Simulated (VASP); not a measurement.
Runs of VASP 6.6.1 on AlAs. The structure is hexagonal, space group P6_3/mmc (No. 194). The conventional cell has a = 3.788 Å, b = 3.788 Å, c = 5.972 Å, α = 90.00°, β = 90.00°, γ = 120.00°. Al (site symmetry -3m) has 6 As at 2.65 Å and 2 Al at 2.99 Å as nearest neighbours. Around As (site symmetry -6m2) lie 6 Al at 2.65 Å. The cell was built by a generator and needn't be a form met in nature.

```csv
task,level,cell,cutoff (eV),gap on the mesh (eV),pressure (GPa)
single point,PBE,"P6_3/mmc, 18.56 Å³/atom",520,none,(a)
single point,r2SCAN,"P6_3/mmc, 18.06 Å³/atom",520,none,0.0
single point,PBE,"P6_3/mmc, 18.06 Å³/atom",520,none,2.6
relaxation of cell and atoms,PBE,relaxed,600,none,0.0
```

Alike in all rows: potentials or basis VASP PAW PBE potentials, release 64 (Al, As); no spin polarisation; k mesh 12 × 12 × 4; smearing fermi-dirac 0.02 eV.

**Question.** Estimate the missing entries.

**Answer.** (a) 0.2.

Caveats: the PAW data sets were made with another functional, which shifts forces and pressure a little (some runs); the volume moved by over 15 % at a fixed basis, so the end points are rough (some runs).

A k mesh can miss the band edges, and the runs leave out spin-orbit coupling on As.

A gap of «none» marks a metal or a gap under the smearing width.

Wall time of the runs with 4 atoms in the input: PBE single point (2 runs), 21 to 37 s each; PBE cell relaxation, 2.3 min; r2SCAN single point, 2.7 min. They ran on one MPI rank of Intel Xeon 6975P-C (Granite Rapids) or Intel Xeon Platinum 8375C (Ice Lake). Launch command: `mpirun -np 1 vasp_std > vasp.out`. Each time covers all that its run computed. The hosts were shared, so the times are rough.
